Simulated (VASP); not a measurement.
# CH₂O: screened Coulomb integrals of an active space by constrained RPA: how much room the molecule needs

CH₂O, molecule in box, 4 atoms in the cell. PBE, constrained RPA for the effective Coulomb interaction; PAW potentials C_GW, O_GW, H_GW (PBE set).

| Room added around the molecule (Å) | Empty bands asked for | Screened Coulomb integral, mean over all pairs of target states (eV) | Bare Coulomb integral, mean over all pairs (eV) | Screened exchange between different states, mean (eV) | Bare exchange between different states, mean (eV) |
|---|---|---|---|---|---|
| 5 | 82 | 9.67 | 12.81 | 0.31 | 0.34 |
| 7 | 184 | 9.76 | 12.66 | 0.31 | 0.34 |
| 9 | 347 | 9.74 | 12.58 | 0.32 | 0.34 |
| 11 | 587 | 9.73 | 12.54 | 0.32 | 0.34 |

## Input of the first row

INCAR.step1:
```
SYSTEM = H2CO
ENCUT = 420
PREC = Accurate
ISMEAR = -1
SIGMA = 0.02
LASPH = .TRUE.
EDIFF = 1E-7
GGA = PE
ALGO = Normal
NELM = 150
LWAVE = .TRUE.
LCHARG = .FALSE.
```

INCAR.step2, as INCAR.step1 but for:
```
- NELM = 150
+ NELM = 40
+ NELMIN = 12
+ NBANDS = 88
+ LOPTICS = .TRUE.
```

INCAR.step3:
```
SYSTEM = H2CO
ENCUT = 420
PREC = Accurate
ISMEAR = -1
SIGMA = 0.02
LASPH = .TRUE.
GGA = PE
ALGO = CRPA
NBANDS = 88
ENCUTGW = 80
PRECFOCK = Fast
LOCALIZED_BASIS = BLOCH
LWAVE = .FALSE.
LCHARG = .FALSE.
NCRPA_BANDS = 6 7
NTARGET_STATES = 6 7
```

KPOINTS:
```
k-points
0
Gamma
  1 1 1
```

POSCAR:
```
H2CO
1.0
    6.2400000000      0.0000000000      0.0000000000
    0.0000000000      6.6600000000      0.0000000000
    0.0000000000      0.0000000000      6.5900000000
C O H
1 1 2
Direct
    0.4877564000      0.5403753800      0.4986798200
    0.5991025600      0.6224474400      0.6207739000
    0.4008974400      0.6247447400      0.3792261000
    0.4650801300      0.3752552600      0.4980424900
```

Commands (each step's output is kept before the next begins):
```
cat potpaw_PBE.64/C_GW/POTCAR potpaw_PBE.64/O_GW/POTCAR potpaw_PBE.64/H_GW/POTCAR > POTCAR
cp INCAR.step1 INCAR
mpirun -np 8 vasp_std > vasp.out
cp INCAR.step2 INCAR
mpirun -np 8 vasp_std > vasp.out
cp INCAR.step3 INCAR
mpirun -np 8 vasp_std > vasp.out
```

VASP 6.6.1 took 9.7 s on 8 cores (Intel Xeon Platinum 8488C (Sapphire Rapids)), a shared host.
